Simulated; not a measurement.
Cu Kα1 powder pattern (kinematic, no thermal factors).
```
2θ (°)  relative intensity
 20.45                  10
 23.66                  43
 33.70                   6
 39.75                 100
 41.59                  30
 48.41                   6
 53.08                  16
 54.57                   4
 60.28                  24
 64.36                   5
 74.66                  25
 75.90                  23
 80.82                   4
 84.46                   4
```

The pattern is computed from a structure relaxed with DFT PBE, scalar-relativistic, plane waves, PAW. No spin polarisation. Its elements are B, Ca.

**Question.** Give the structure.

**Answer.** CaB₁₂.
Space group Fm-3m (No. 225). a = 7.515 Å, b = 7.515 Å, c = 7.515 Å, α = 90.00°, β = 90.00°, γ = 90.00°
```tsv
atom	site	symmetry	x	y	z
Ca	4a	m-3m	0.0000	0.0000	0.0000
B	48i	m.m2	0.0000	0.1681	0.6681
```

A pattern alone doesn't exclude other cells with like lines; this is the one computed.

The cell was found from a structure generator's guess, not taken from experiment.

Wall time of the runs with 13 atoms in the input, where recorded: PBE cell relaxation, 5.6 s; PBE single point, 11 s. They ran on 4 threads of Intel Xeon Platinum 8259CL (Skylake/Cascade Lake). The times give a sense of scale, and aren't a controlled comparison. The hosts were shared with other jobs. The program was a development build.
